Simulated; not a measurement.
The elements of this relaxed trial crystal are hidden behind letters.

```
lattice vectors (Å)
   1.6250    0.9382   12.9966
  -1.6250    0.9382   12.9966
   0.0000   -1.8764   12.9966
fractional positions
X 0.0000 0.0000 0.0000
Z 0.3996 0.3996 0.3996
Z 0.1317 0.1317 0.1317
Z 0.8683 0.8683 0.8683
Z 0.6004 0.6004 0.6004
Q 0.7654 0.7654 0.7654
Q 0.5000 0.5000 0.5000
Q 0.2346 0.2346 0.2346
```

All numbers below come from DFT PBE, scalar-relativistic, plane waves, PAW. The final run on the 8-atom cell used 420 eV, a Γ-centred 12×12×12 mesh, 0.10 eV smearing and no spin polarisation.

```
Space group                                 : R-3m (No. 166)
Conventional cell                           : a = 3.250 Å, c = 38.990 Å
Volume per atom                             : 14.86 Å³
Density                                     : 5.78 g/cm³
Formation energy                            : −1.24 eV/atom
Gap on the 12×12×12 mesh of the 8-atom cell : 0 eV (a metal)
```

Energies are uncorrected and count from the elements' standard states at the same level.

Task: X is an s-block element of period 2, Z is a d-block element of period 5 and Q is a p-block element of period 2. Which elements are they?

Result: X = Li, Z = Zr, Q = N, so the formula is LiZr4N3. Density times volume gives a mean mass of 5.78 × 14.86/1.6605 = 51.7 u per atom, and this set has 51.7 u. Li has 6 Zr at 3.19 Å and 6 Li at 3.25 Å; around Zr on its first site lie 3 N at 2.26 Å, 9 Zr at 3.17–3.25 Å and 3 Li at 3.19 Å; around N on a site of symmetry 3m lie 6 Zr at 2.26–2.27 Å; 2 more sites not described. Other sets within the hints have nearly the same mass, so mass alone doesn't settle it; this one was computed.

A later test with randomly moved atoms came back to the same energy, though modes that don't fit the test's cell weren't probed.

Wall-clock times with 8 atoms in the input, where recorded: PBE single point, 21 s; PBE cell relaxation (2 runs), 25 s to 2.7 min each. They ran on one thread of Intel Xeon 6975P-C (Granite Rapids). Launch command: `dft run input.yaml --threads 1 --pin off --max-ram 2560MiB --backend cpu --events-out ev --progress --plain --runs-dir out`. This isn't a like-for-like benchmark. The hosts were shared, so the times are rough. The program was a development build.
